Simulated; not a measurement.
Theory: DFT PBE, scalar-relativistic, plane waves, PAW. Settings: cutoff 420 eV, Γ-centred meshes spaced at most about 0.3 Å⁻¹, and about 0.25 Å⁻¹ or finer for metals (2π included), Gaussian smearing. No spin polarisation.

Temperature and zero-point effects are left out.

Compare these two cells of SiCl₅, each relaxed at this level.

A.

Space group Pm (No. 6). a = 6.401 Å, b = 7.336 Å, c = 7.331 Å, α = 90.00°, β = 100.74°, γ = 90.00°
```
atom  site  symmetry       x       y       z
  Si    1a         m  0.4208  0.0000  0.3541
  Cl    1a         m  0.0995  0.0000  0.3159
  Cl    1a         m  0.1804  0.0000  0.8097
  Cl    2c         1  0.5477  0.2275  0.4875
  Cl    1a         m  0.5076  0.0000  0.0936
```

B.

Space group P-3m1 (No. 164). a = 7.572 Å, b = 7.572 Å, c = 10.510 Å, α = 90.00°, β = 90.00°, γ = 120.00°
```
atom  site  symmetry       x       y       z
  Si    2d       3m.  0.6667  0.3333  0.2347
  Cl    2c       3m.  0.0000  0.0000  0.0953
  Cl    6i       .m.  0.5203  0.4797  0.3003
  Cl    2d       3m.  0.6667  0.3333  0.0413
```

Question: Which is lower in energy, and by how much?

Answer: B is lower, by 253 meV/atom. A has space group Pm (No. 6), 56.4 Å³/atom and no gap on its mesh; B has space group P-3m1 (No. 164), 43.5 Å³/atom and a gap of 2.91 eV. Counting Cl atoms around Si (those within 1.25 times the shortest such distance or 1.15 times the sum of covalent radii, 1.27 where that leaves under three), A and B both have Si 4. B holds Cl–Cl pairs (shortest 2.00 Å); in A the shortest Cl–Cl distance is 2.66 Å. Both come from invented guesses.

No dispersion correction is applied, so the spacing and binding between layers, chains or molecules are poorly described (Pm, P-3m1), and this can change margins and order among such cells. Kohn–Sham gaps at this level usually fall short of measured ones. In Pm an odd number of electrons in the primitive cell allows no gap without spin; a larger cell or a magnetic state could open one. A magnetic state wasn't ruled out in cells without spin, among them Pm. Cells relaxed within their symmetry can be saddle points.
